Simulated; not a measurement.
## linear Ag chain: how converged is the conductance?

Wanted: the settings that a converged conductance needs.

Calculated with an electronic-structure code; DFT PBE, plane waves, PAW; relaxation of a chain's period, in the first sound run; inputs show where later runs differ.

## Step 1: The starting structure

The cell holds 1 atom: 1 Ag. Cell: a = 7.500 Å, b = 7.500 Å, c = 2.697 Å, α = 90.0°, β = 90.0°, γ = 90.0°. Vacuum lies along a and b. The structure's axis is c.

## Step 2: Relaxing the period

Band widths follow the bond lengths, so the chain is relaxed first. The atoms and the third cell vector are free; the box across stays fixed as vacuum. Moments are seeded so that a magnetic state can form if it lies lower. A Fermi-Dirac smearing is set since the result may be a metal. The pressure printed is a third of the stress's trace over the whole box, vacuum included; only the stress along the axis is relaxed.

input.yaml reads:

```yaml
crystal:
  lattice:
    - [7.5, 0.0, 0.0]
    - [0.0, 7.5, 0.0]
    - [0.0, 0.0, 2.697]
  atoms:
    - { symbol: Ag, position: [0.5, 0.5, 0.0], spin: 0.5 }
magnetization:
  spin_polarized: true
kpoints:
  mp_grid: { grid: [1, 1, 30] }
scf:
  occupations: { method: fermi_dirac, width: 0.05 }
hamiltonian:
  xc: pbe
relax:
  cell: { fix: [a, b, alpha, beta, gamma] }
  max_steps: 60
```

On the command line:

```sh
> dft run input.yaml --threads 4 --pin off --max-ram 8192MiB --backend cpu --events-out ev --progress --plain --runs-dir out
```

Numbers of over 12 decimals in the logs are rounded to 6 here.

Log:

```text
Engine: dft, aarch64-unknown-linux-gnu
Pseudopotentials: kind: paw
Pseudopotential: Ag, paw, valence charge 19, recommended cutoff 420 eV (normal), Ag.paw
Functional definition: PBE
  parameter kappa = 0.804
  parameter beta = 0.066725
  exchange = pbe_x(kappa = kappa, mu = beta*pi^2/3)
  correlation = pbe_c(beta = beta)
Crystal: 1 atoms, lattice volume = 151.706 Å³
Basis set: ecut = 420 eV, 3017 PW (Γ), exchange–correlation on 108×108×40 points (8 copies of the dense FFT grid, shifted against one another)
Bands: 14, of which v1, the nominal top of the filled ones, is band 10 counted from 1 (9 counted from 0)
Symmetry: 16 space group operations
Space group: P4/mmm (ITA 123), of the structure as read, at distance tolerance 5.3e-5 Å
Magnetic group: BNS 123.339 (UNI 999), of the structure as read, at distance tolerance 5.3e-5 Å
k-points: 16 of 30
Non-local potential: Ag, projectors of the file, l = 0: 3, l = 1: 2, l = 2: 2, l = 3: 1
PAW form: soft (Blöchl's): semilocal exchange-correlation on the pseudo side does not see the compensation charge
PAW one-centre angular grid: Ag, 590 points (default); XC on 64 Gauss nodes
Initial density: superposition of atomic densities (neutral atoms: chi_scale 0, normalization atom)
Starting moments: Σ|m| = 0.5 μB on 1 of 1 site
Initial wavefunctions: pseudopotential atomic-orbital guess
Functional: x = pbe(κ = 0.804, μ = 0.219515), c = pbe(β = 0.066725)
iter 1 solved again at ethr=3.23e-4 eV; its pass at ethr=3.10e-3 eV (dr2=6.13e-2 eV) is discarded
SCF iter   1: F=—  HF=-7589.186951 eV  |F-HF|=—  |Δ(HF+E_count)|=         —  Δρ=1.42e-2 (↑1.42e-2 ↓8.91e-3)  dr2=6.35e-2  dr2_m=1.79e-1  M=0.013 μB ∫|m|=0.036 μB  β_m=0.30  ethr=3.23e-4  ⟨swp⟩=1.0  Hψ=2863  notcnv=0
preconditioner: auto → Resta (q_TF=auto, 1.930 Å⁻¹)  ε∞=2.6  [insulator: Δε(μ)=0.210 eV  Ē_g=7.910 eV  σ=0.050 eV  W_gap=0.78  n_scr=20 (ndim 8)  ℏωp=10.0 eV  f_vac=0.721  D(μ)=0.29/eV (n_scr^D=0)  ε∞_Penn≈2.6  vacuum switching on, ρ_ref=4.5e-3 e/Å³]
spin=Collinear: Resta preconditioning applied to the charge; magnetization (m = ρ↑ − ρ↓) channel mixes plain (no charge-response kernel on spin).
SCF iter   2: F=—  HF=-7589.194724 eV  |F-HF|=—  |Δ(HF+E_count)|=   7.77e-3  Δρ=9.03e-3 (↑9.03e-3 ↓7.55e-3)  dr2=1.16e-2  dr2_m=9.29e-2  M=0.008 μB ∫|m|=0.027 μB  β_m=0.30  ethr=3.23e-4  ⟨swp⟩=2.4  Hψ=716  notcnv=0
SCF iter   3: F=—  HF=-7589.204277 eV  |F-HF|=—  |Δ(HF+E_count)|=   9.55e-3  Δρ=6.05e-3 (↑5.83e-3 ↓6.05e-3)  dr2=2.26e-3  dr2_m=4.81e-2  M=0.005 μB ∫|m|=0.020 μB  β_m=0.30  ethr=6.08e-5  ⟨swp⟩=2.0  Hψ=740  notcnv=0
SCF iter   4: F=—  HF=-7589.209902 eV  |F-HF|=—  |Δ(HF+E_count)|=   5.63e-3  Δρ=4.24e-3 (↑4.24e-3 ↓4.22e-3)  dr2=7.52e-5  dr2_m=2.49e-2  M=0.003 μB ∫|m|=0.016 μB  β_m=0.30  ethr=1.19e-5  ⟨swp⟩=2.4  Hψ=765  notcnv=0
SCF iter   5: F=—  HF=-7589.212539 eV  |F-HF|=—  |Δ(HF+E_count)|=   2.64e-3  Δρ=3.06e-3 (↑3.06e-3 ↓3.04e-3)  dr2=3.75e-5  dr2_m=1.29e-2  M=0.002 μB ∫|m|=0.012 μB  β_m=0.30  ethr=3.96e-7  ⟨swp⟩=2.0  Hψ=621  notcnv=0
SCF iter   6: F=—  HF=-7589.213885 eV  |F-HF|=—  |Δ(HF+E_count)|=   1.35e-3  Δρ=2.20e-3 (↑2.20e-3 ↓2.19e-3)  dr2=9.24e-7  dr2_m=6.69e-3  M=0.001 μB ∫|m|=0.009 μB  β_m=0.30  ethr=1.97e-7  ⟨swp⟩=2.0  Hψ=697  notcnv=0
SCF iter   7: F=—  HF=-7589.214578 eV  |F-HF|=—  |Δ(HF+E_count)|=   6.93e-4  Δρ=1.58e-3 (↑1.58e-3 ↓1.58e-3)  dr2=3.84e-7  dr2_m=3.48e-3  M=0.001 μB ∫|m|=0.007 μB  β_m=0.30  ethr=4.86e-9  ⟨swp⟩=3.3  Hψ=952  notcnv=0
Mixer restart at iter 7: flushing history
spin-set hold released at iteration 7 (site moments contracting): the magnetisation degrees of freedom join the quasi-Newton model from the next iteration; the mixer history was flushed
SCF iter   8: F=—  HF=-7589.214934 eV  |F-HF|=—  |Δ(HF+E_count)|=   3.56e-4  Δρ=1.14e-3 (↑1.14e-3 ↓1.14e-3)  dr2=2.18e-7  dr2_m=1.81e-3  M=0.001 μB ∫|m|=0.005 μB  β_m=0.65  ethr=2.02e-9  ⟨swp⟩=3.0  Hψ=910  notcnv=0
SCF iter   9: F=—  HF=-7589.215314 eV  |F-HF|=—  |Δ(HF+E_count)|=   3.80e-4  Δρ=1.54e-5 (↑1.40e-5 ↓1.54e-5)  dr2=1.04e-8  dr2_m=2.99e-7  M=-0.000 μB ∫|m|=0.000 μB  β_m=0.82  ethr=1.15e-9  ⟨swp⟩=3.4  Hψ=1026  notcnv=0
SCF iter  10: F=—  HF=-7589.215298 eV  |F-HF|=—  |Δ(HF+E_count)|=   1.65e-5  Δρ=5.91e-6 (↑5.91e-6 ↓4.25e-6)  dr2=6.11e-9  dr2_m=3.50e-8  M=-0.000 μB ∫|m|=0.000 μB  β_m=0.91  ethr=5.47e-11  ⟨swp⟩=4.1  Hψ=1334  notcnv=0
SCF iter  11: F=—  HF=-7589.215298 eV  |F-HF|=—  |Δ(HF+E_count)|=   7.95e-8  Δρ=2.42e-6 (↑1.78e-6 ↓2.42e-6)  dr2=2.16e-8  dr2_m=2.34e-10  M=-0.000 μB ∫|m|=0.000 μB  β_m=0.69  ethr=3.21e-11  ⟨swp⟩=3.5  Hψ=1258  notcnv=0
SCF iter  12: F=—  HF=-7589.215298 eV  |F-HF|=—  |Δ(HF+E_count)|=   6.39e-9  Δρ=2.18e-7 (↑2.18e-7 ↓1.83e-7)  dr2=3.16e-11  dr2_m=4.89e-11  M=-0.000 μB ∫|m|=0.000 μB  β_m=0.84  ethr=3.21e-11  ⟨swp⟩=3.1  Hψ=1187  notcnv=0
SCF iter  13: F=-7589.215298 eV  HF=-7589.215298 eV  |F-HF|=1.73e-11  |Δ(HF+E_count)|=  1.00e-10  Δρ=2.44e-8 (↑2.12e-8 ↓2.44e-8)  dr2=1.07e-12  dr2_m=3.26e-13  M=-0.000 μB ∫|m|=0.000 μB  ethr=1.00e-12  ⟨swp⟩=2.0  Hψ=881  notcnv=0
WARN: the starting moments were not kept: the SCF closed with an absolute magnetisation of 5.4e-7 μB, where they sum to 0.5 μB in size (1 site). That is at most 0.1 of that sum. Measured as dr2_m measures the in/out step, that magnetisation stands 6.5e-14 eV from none, at or under the dr2_threshold of 1.0e-7 eV: it is no larger than a step whose dr2_m would equal this threshold. The system may hold no moment; this SC [...]
SCF 1 converged in 13 iterations: F = -7589.215298 eV  dr2 = 1.07e-12
  greatest PAW one-centre occupation: 1.000 electrons in one spin orbital (limit 2), on the Ag atom at site 0 (counted from 0), in its partial waves of l = 0
relax step   1: F+E_penalty+E_count = -7589.21529763 eV  Δ(F+E_penalty+E_count) = +0.000e0 eV  max|allowed force component| = 0.000e0 eV/Å  Δτ_max = 0.0000 Å  P = -0.245 GPa  Ω = 151.706 Å³  fix = [a, b, alpha, beta, gamma]  reactions: a -0.140, b -0.140 GPa  (13 SCF iters, dr2 threshold 1.00e-7 eV, accepted)
Crystal: 1 atoms, lattice volume = 150.507 Å³
Basis set: ecut = 420 eV, 3009 PW (Γ), exchange–correlation on 108×108×40 points (8 copies of the dense FFT grid, shifted against one another)
Initial density: handed on by an earlier stage of this run
Starting moments: Σ|m| = 0.5 μB on 1 of 1 site; this step starts from the density that it was given
Initial wavefunctions: those handed on with the density
iter 1 solved again at ethr=1.43e-7 eV; its pass at ethr=3.10e-3 eV (dr2=2.73e-5 eV) is discarded
[...]
preconditioner: auto → Resta (q_TF=auto, 1.935 Å⁻¹)  ε∞=2.5  [insulator: Δε(μ)=0.333 eV  Ē_g=8.200 eV  σ=0.050 eV  W_gap=0.93  n_scr=20 (ndim 8)  ℏωp=10.1 eV  f_vac=0.729  D(μ)=0.18/eV (n_scr^D=0)  ε∞_Penn≈2.5  vacuum switching on, ρ_ref=4.9e-3 e/Å³]
spin=Collinear: Resta preconditioning applied to the charge; magnetization (m = ρ↑ − ρ↓) channel mixes plain (no charge-response kernel on spin).
SCF iter   2: F=—  HF=-7589.218878 eV  |F-HF|=—  |Δ(HF+E_count)|=   4.97e-6  Δρ=9.22e-5 (↑9.22e-5 ↓4.90e-5)  dr2=6.77e-6  dr2_m=5.31e-6  M=0.000 μB ∫|m|=0.000 μB  β_m=0.42  ethr=1.85e-7  ⟨swp⟩=2.3  Hψ=640  notcnv=0
SCF iter   3: F=—  HF=-7589.218880 eV  |F-HF|=—  |Δ(HF+E_count)|=   2.31e-6  Δρ=3.62e-5 (↑3.62e-5 ↓2.51e-5)  dr2=9.84e-7  dr2_m=9.63e-7  M=0.000 μB ∫|m|=0.000 μB  β_m=0.61  ethr=3.56e-8  ⟨swp⟩=2.3  Hψ=614  notcnv=0
iter 4 did not close the SCF: its close was put off for a magnetic moment that had not settled (scf_convergence_deferred on its scf_iter line)
SCF iter   4: F=-7589.218881 eV  HF=-7589.218881 eV  |F-HF|=5.23e-9  |Δ(HF+E_count)|=   8.19e-7  Δρ=2.50e-6 (↑2.50e-6 ↓2.11e-6)  dr2=3.37e-8  dr2_m=4.08e-9  M=0.000 μB ∫|m|=0.000 μB  β_m=0.81  ethr=5.26e-10  ⟨swp⟩=2.6  Hψ=1648  notcnv=0
iter 5 did not close the SCF: its close was put off for a magnetic moment that had not settled (scf_convergence_deferred on its scf_iter line)
SCF iter   5: F=-7589.218881 eV  HF=-7589.218881 eV  |F-HF|=3.64e-12  |Δ(HF+E_count)|=  3.17e-10  Δρ=4.19e-7 (↑3.30e-7 ↓4.19e-7)  dr2=7.26e-10  dr2_m=6.32e-11  M=0.000 μB ∫|m|=0.000 μB  β_m=0.90  ethr=1.77e-10  ⟨swp⟩=2.0  Hψ=1368  notcnv=0
SCF iter   6: F=-7589.218881 eV  HF=-7589.218881 eV  |F-HF|=1.27e-11  |Δ(HF+E_count)|=  1.62e-10  Δρ=7.18e-8 (↑7.18e-8 ↓5.31e-8)  dr2=1.70e-11  dr2_m=1.19e-12  M=0.000 μB ∫|m|=0.000 μB  ethr=3.82e-12  ⟨swp⟩=1.0  Hψ=1188  notcnv=0
the starting moments were not kept: the SCF closed with an absolute magnetisation of 3.3e-7 μB, where they sum to 0.5 μB in size (1 site). That is at most 0.1 of that sum. Measured as dr2_m measures the in/out step, that magnetisation stands 3.2e-14 eV from none, at or under the dr2_threshold of 1.0e-7 eV: it is no larger than a step whose dr2_m would equal this threshold.
SCF 3 converged in 6 iterations: F = -7589.218881 eV  dr2 = 1.70e-11
relax step   3: F+E_penalty+E_count = -7589.21888123 eV  Δ(F+E_penalty+E_count) = -9.219e-4 eV  max|allowed force component| = 0.000e0 eV/Å  Δτ_max = 0.0000 Å  P = -0.085 GPa  Ω = 149.237 Å³  energy of the carried Pulay correction = +1.530e-4 eV  fix = [a, b, alpha, beta, gamma]  reactions: a -0.141, b -0.141 GPa  (6 SCF iters, dr2 threshold 1.00e-7 eV, accepted)
Basis set: ecut = 420 eV, 3009 PW (Γ), exchange–correlation on 108×108×36 points (8 copies of the dense FFT grid, shifted against one another)
Initial wavefunctions: pseudopotential atomic-orbital guess (no wavefunctions were taken with the density)
iter 1 solved again at ethr=1.99e-7 eV; its pass at ethr=3.10e-3 eV (dr2=3.79e-5 eV) is discarded
SCF iter   1: F=—  HF=-7589.218715 eV  |F-HF|=—  |Δ(HF+E_count)|=         —  Δρ=1.15e-5 (↑1.14e-5 ↓1.15e-5)  dr2=1.30e-7  dr2_m=1.19e-12  M=-0.000 μB ∫|m|=0.000 μB  β_m=0.30  ethr=1.99e-7  ⟨swp⟩=3.0  Hψ=3502  notcnv=0
preconditioner: auto → Resta (q_TF=auto, 1.935 Å⁻¹)  ε∞=2.5  [insulator: Δε(μ)=0.335 eV  Ē_g=8.205 eV  σ=0.050 eV  W_gap=0.93  n_scr=20 (ndim 8)  ℏωp=10.1 eV  f_vac=0.728  D(μ)=0.18/eV (n_scr^D=0)  ε∞_Penn≈2.5  vacuum switching on, ρ_ref=4.9e-3 e/Å³]
spin=Collinear: Resta preconditioning applied to the charge; magnetization (m = ρ↑ − ρ↓) channel mixes plain (no charge-response kernel on spin).
SCF iter   2: F=—  HF=-7589.218717 eV  |F-HF|=—  |Δ(HF+E_count)|=   1.83e-6  Δρ=7.63e-6 (↑7.61e-6 ↓7.63e-6)  dr2=5.27e-8  dr2_m=6.70e-13  M=0.000 μB ∫|m|=0.000 μB  β_m=0.50  ethr=6.87e-10  ⟨swp⟩=2.7  Hψ=734  notcnv=0
SCF iter   3: F=—  HF=-7589.218717 eV  |F-HF|=—  |Δ(HF+E_count)|=   7.10e-8  Δρ=2.12e-6 (↑2.12e-6 ↓2.12e-6)  dr2=3.68e-9  dr2_m=7.82e-14  M=0.000 μB ∫|m|=0.000 μB  β_m=0.54  ethr=2.77e-10  ⟨swp⟩=2.4  Hψ=700  notcnv=0
SCF iter   4: F=—  HF=-7589.218717 eV  |F-HF|=—  |Δ(HF+E_count)|=   8.22e-9  Δρ=2.60e-7 (↑2.60e-7 ↓2.59e-7)  dr2=9.27e-11  dr2_m=5.15e-15  M=0.000 μB ∫|m|=0.000 μB  β_m=0.77  ethr=1.94e-11  ⟨swp⟩=2.0  Hψ=745  notcnv=0
SCF iter   5: F=-7589.218717 eV  HF=-7589.218717 eV  |F-HF|=5.46e-12  |Δ(HF+E_count)|=  6.38e-10  Δρ=2.22e-8 (↑2.19e-8 ↓2.22e-8)  dr2=1.75e-12  dr2_m=3.42e-16  M=-0.000 μB ∫|m|=0.000 μB  ethr=1.00e-12  ⟨swp⟩=5.4  Hψ=1682  notcnv=0
the starting moments were not kept: the SCF closed with an absolute magnetisation of 3.4e-9 μB, where they sum to 0.5 μB in size (1 site). That is at most 0.1 of that sum. Measured as dr2_m measures the in/out step, that magnetisation stands 2.9e-18 eV from none, at or under the dr2_threshold of 1.0e-11 eV: it is no larger than a step whose dr2_m would equal this threshold.
SCF 4 converged in 5 iterations: F = -7589.218717 eV  dr2 = 1.75e-12
relax step   4: F+E_penalty+E_count = -7589.21871660 eV  Δ(F+E_penalty+E_count) = +1.646e-4 eV  max|allowed force component| = 0.000e0 eV/Å  Δτ_max = 0.0000 Å  P = -0.085 GPa  Ω = 149.237 Å³  fix = [a, b, alpha, beta, gamma]  reactions: a -0.141, b -0.141 GPa  stress off target by 2.69e-2 GPa on what of the cell is left free  SCF on the basis re-selected at this cell (its energy is not comparable with the rows above)  (5 SCF iters)
basis re-selected at this cell: Δ(F+E_penalty+E_count) = +1.646e-4 eV, ΔP = +0.001 GPa vs the last step (what re-selecting the basis moved, of the pressure what is left beyond the Pulay correction that the steps carried, after the strain that the cell walked since its last selection, with what the two solves' SCF thresholds leave and, on support functions, any second-order correction that the steps lacked; it is no measure of the basis error at this ecutwfc). The dense FFT grid was sized anew with the basis: this SCF ran on 54×54×18 points, the steps before it on 54×54×20, so part of this shift can come from that change (see relax.cell in the input reference). [rest of the remark cut]
SCF converged after 5 iterations
Magnetization: -0.0000 μB (9.5000 up, 9.5000 down)
Absolute magnetization: 0.0000 μB (∫|ρ↑−ρ↓|, with the PAW one-centre terms)
Spin contamination: 0.0000 ħ² per cell (⟨S²⟩ above its minimum at these occupations)
Per-site moments (μB) at R_I (Å): [(-2.869930411379219e-10, 1.094405)]
Free energy (F): -7589.218717 eV
Harris-Foulkes:  -7589.218717 eV  (|F-HF|=5.46e-12)
Internal energy: -7589.216731 eV  (E = F + TS)
E sigma→0 (E₀):  -7589.217724 eV
Entropy (-TS):   -0.001985 eV (-1.985 meV/atom)
Fermi energy:    -2.609558 eV
--- Per-component energies (eV) ---
  E_band       = -582.609351
  E_kinetic    = 528.410347
  E_local      = -6161.629946  (includes V_loc(G=0)·N_el)
  E_nonlocal   = 81.859226
  E_hartree    = 2808.261543
  E_xc         = -182.766158
  E_vxc        = -231.804094  (∫ρ·V_xc dr)
  E_paw        = -3904.525845  (= ΣΔE_a)
  E_vpaw       = -415.968394  (= ΣTr[D̂ρ^β])
  E_aug_tail   = 0.000317  (compensation charges beyond the density's cutoff)
  E_ewald      = -758.826215
  E_smearing   = -0.001985  (= −TS)
  E_closure    = 0.000000  (closes the sum)
  Σ components = -7589.218717   (vs F -7589.218717, Δ=0.00e0)
--- Forces (eV/Å), atoms counted from 1 ---
  atom   1  Ag     0.00000000     0.00000000     0.00000000
  max |Σ_I F_I| component: 7.57e-29 eV/Å
--- Stress (GPa, compression-positive) ---
       -0.140509       0.000000      -0.000000
        0.000000      -0.140509      -0.000000
       -0.000000      -0.000000       0.026945
  P = ⅓ Tr σ = -0.0847 GPa (-0.847 kbar)
--- Relaxed structure (3 steps of the walk, 3 accepted, 1 SCFs on fresh bases) ---
  F+E_penalty+E_count = -7589.21871660 eV   max|allowed force component| = 0.000e0 eV/Å   (the final SCF, on the basis selected at the relaxed cell)
  cell:  # Å, volume = 149.2370 Å³
    - [7.5, 0, 0]
    - [0, 7.5, 0]
    - [0, 0, 2.653102]
  atoms:
    - { symbol: Ag, position: [0.5, 0.5, 0] }
```

Wall time 3.7 s (4 threads of Arm Neoverse V2, shared host); peak memory 0.4 GiB; 14 s of CPU time.

Relaxation path:

| step | energy less that of the first step (eV) | largest force component (eV/Å) | pressure (GPa) | volume (Å³) |
| --- | --- | --- | --- | --- |
| 1 | 0.0000 | 0.0000 | -0.24 | 151.71 |
| 2 | -0.0027 | 0.0000 | -0.17 | 150.51 |
| 3 | -0.0036 | 0.0000 | -0.09 | 149.24 |
| 4* | -0.0034 | 0.0000 | -0.08 | 149.24 |

Relaxation steps marked * repeat the geometry before them on a plane-wave basis chosen anew for their cell, so energy and pressure can jump there.

| cell as run | before | after | change |
| --- | --- | --- | --- |
| c (Å) | 2.697 | 2.653 | -1.6 % |

The relaxed structure:

```cif
data_structure
_symmetry_space_group_name_H-M 'P 1'
_symmetry_Int_Tables_number 1
_cell_length_a 7.5000
_cell_length_b 7.5000
_cell_length_c 2.6531
_cell_angle_alpha 90.000
_cell_angle_beta 90.000
_cell_angle_gamma 90.000
_cell_volume 149.24
loop_
_atom_site_label
_atom_site_type_symbol
_atom_site_fract_x
_atom_site_fract_y
_atom_site_fract_z
_atom_site_occupancy
Ag1 Ag 0.50000 0.50000 0.00000 1
```

This step gave:

* energy at zero smearing: -7589.2177 eV
* cell length along the wire: 2.653 Å

The cell's length comes to 2.653 Å with no moment.

(Part 1 of 5 ends here.)

[Logs are printed without paths, hosts, clocks, repeated set-up lines and the standing remarks that a program may print on its own settings, such as how far it seeks lower states.]

[Hosts, paths, dates, database ids (printed as entryN), source tags and the programs' standing remarks are cut or masked in the printed files.]
